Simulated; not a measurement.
**Trial structures of PrB: starts and ends**

The calculation used DFT PBE, scalar-relativistic, plane waves, PAW, and for the lanthanide a 4f-in-core norm-conserving potential. All cells share a 660 eV cutoff and Γ-centred k meshes spaced at most about 0.3 Å⁻¹ (about 0.25 or finer for metals, 2π included). No spin polarisation in the final relaxations.

Each guess was relaxed in cell and atoms at zero pressure, within the symmetry of its start. All energies are static (0 K, no zero-point motion). Coordination counts B atoms around Pr (those within 1.25 times the shortest such distance or 1.15 times the sum of covalent radii, 1.27 where that leaves under three; a plus sign parts nearer from farther groups).

```csv
guess,made from,start group,V start (Å³/atom),end group,V end (Å³/atom),coordination at the end,gap on mesh (eV),E over the lowest end (meV/atom)
1,MnS type,F-43m,15.5,F-43m (zinc blende),26.7,Pr 4,0,447
2,HfCd type,P4/nmm,18.3,P4/nmm,19.7,Pr 1+4,0,349
3,BeO type,Fm-3m,15.7,?,?,?,?,?
4,YIr type,Pm-3m,19.4,Pm-3m (caesium chloride),19.5,Pr 8,0,0
```

Guess 3 as it starts:

```cif
data_structure
_symmetry_space_group_name_H-M 'P 1'
_symmetry_Int_Tables_number 1
_cell_length_a 3.5430
_cell_length_b 3.5430
_cell_length_c 3.5430
_cell_angle_alpha 60.000
_cell_angle_beta 60.000
_cell_angle_gamma 60.000
_cell_volume 31.45
loop_
_atom_site_label
_atom_site_type_symbol
_atom_site_fract_x
_atom_site_fract_y
_atom_site_fract_z
_atom_site_occupancy
Pr1 Pr 0.50000 0.50000 0.50000 1
B1 B 0.00000 0.00000 0.00000 1
```

Task: Fill in the missing row: what does this guess relax into, and where does it rank?

Result: It ends in the rock salt type, space group Fm-3m (No. 225), with a = 5.618 Å, 22.2 Å³/atom and no gap. It lies 64 meV/atom over the lowest end, above guess 4 and below guess 2. Counting B atoms around Pr, this end has Pr 6 and the lowest (guess 4) has Pr 8.

```cif
data_structure
_symmetry_space_group_name_H-M 'P 1'
_symmetry_Int_Tables_number 1
_cell_length_a 3.9728
_cell_length_b 3.9728
_cell_length_c 3.9728
_cell_angle_alpha 60.000
_cell_angle_beta 60.000
_cell_angle_gamma 60.000
_cell_volume 44.34
loop_
_atom_site_label
_atom_site_type_symbol
_atom_site_fract_x
_atom_site_fract_y
_atom_site_fract_z
_atom_site_occupancy
Pr1 Pr 0.50000 0.50000 0.50000 1
B1 B 0.00000 0.00000 0.00000 1
```

Formation energies are uncorrected and refer to the elements' standard structures at the same level.

Task: Is the lowest end bound against the elements?

Result: No: its formation energy is +0.49 eV/atom. A positive value: parting into the elements would lower its energy.

Cells relaxed within their symmetry can be saddle points. A lower structure may well exist outside this small set. Some structure types and database cells were kept out of the candidates from the start, so a known form may be missing.

The lanthanide is trivalent by construction, without f bands, f moments or other valences. The reference runs of the other elements, and any phases without the lanthanide, used 420 eV, which shifts energies against them by under 10 meV/atom. The lanthanide's reference is the lowest of its hcp, dhcp and fcc cells.

Run times: 4 of the runs behind this (PBE cell relaxation; inputs of 2 to 4 atoms) needed 57 s to 4 min of wall time each, on one thread of Intel Xeon at 2.5 GHz (Skylake/Cascade Lake). Launch command: `dft run input.yaml --threads 1 --pin off --max-ram 2560MiB --backend cpu --events-out ev --progress --plain --runs-dir out`. The hosts were shared with other jobs. The program was a development build.
